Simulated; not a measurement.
# GePd: rattling a relaxed structure

The cell was found from a structure generator's guess, not taken from experiment.

Method: DFT PBE, scalar-relativistic, plane waves, PAW. Plane waves to 420 eV, a k mesh through Γ of 14×14×10 on the computed 4-atom cell and Gaussian smearing (0.10 eV); no spin polarisation.

The cell below (4 atoms, space group P4/nmm (No. 129)) is relaxed within its symmetry.

```
Ge Pd
1.0
     3.51473    0.00000    0.00000
     0.00000    3.51473    0.00000
     0.00000    0.00000    5.22132
Ge Pd
2 2
Direct
  0.00000 0.50000 0.83416
  0.50000 0.00000 0.16584
  0.00000 0.50000 0.33931
  0.50000 0.00000 0.66069
```

For the test a repeat of it with 8 atoms (edges 3.51, 3.51, 10.44 Å) was strained at random (σ = 1.5 % a component), the atoms were moved at random (σ = 0.05 Å), and all was relaxed again on a coarse 6×6×2 mesh (in the run’s order of axes) with 0.20 eV smearing, with no symmetry imposed.

Question: Does it come back?

Answer: It returns, within 2 meV/atom of the unmoved cell on that mesh and with the same symmetry when read at 0.1 Å. So it is stable against the distortions that fit this cell and that this random move excites. Modes that don't fit the cell aren't tested.

Wall-clock times, where recorded: PBE single point (8 atoms), 7.5 s; PBE cell relaxation (2 runs, 4 to 8 atoms), 2 to 2.7 min each. They ran on one thread of Intel Xeon at 2.6 GHz (Ice Lake). Each time covers all that its run computed. The hosts were shared with other jobs. The program was a development build.
